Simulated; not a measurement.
## Two states of LaCoO3

```
Co O La
1.0
     3.90298    0.00000    0.00000
     0.00000    3.90298    0.00000
     0.00000    0.00000    7.80596
Co O La
2 6 2
Direct
  0.00000 0.00000 0.00000
  0.00000 0.00000 0.50000
  0.50000 0.00000 0.00000
  0.50000 0.00000 0.50000
  0.00000 0.50000 0.00000
  0.00000 0.50000 0.50000
  0.00000 0.00000 0.25000
  0.00000 0.00000 0.75000
  0.50000 0.50000 0.25000
  0.50000 0.50000 0.75000
```

The numbers come from plane-wave PAW DFT: PBE, 420 eV, 5×5×3 (shifted by 0, 0, 0.5 steps) k points, fermi-dirac occupations (width 0.041 eV). Nothing was relaxed.

State A: Co1 up, Co2 down (collinear spin). State B: Co1 up, Co2 up (collinear spin).

Question: Which state is lower, and how do they differ?

Answer: State B is lower by 14.3 meV an atom at zero smearing.

```tsv
state	free energy (meV/atom)	largest moment in a small sphere (μB)	net moment (μB/cell)	gap on mesh (eV)	pressure (GPa)	largest force (eV/Å)
A	14.6	1.37	0.86	metal	-9.4	0.40
B	0.0	1.19	2.62	metal	-9.4	0.00
```

Origin: a known structure type with other elements, at an estimated volume, so it need not be a known compound. Caveats: semilocal functionals often miss the gap of such magnets; the k mesh is coarse if the cell is a metal.

Of two timed runs behind this (inputs of 10 atoms), the shorter took 51 s of wall time and the longer 90 s, on 2 threads (processor not recorded). The program was a development build.
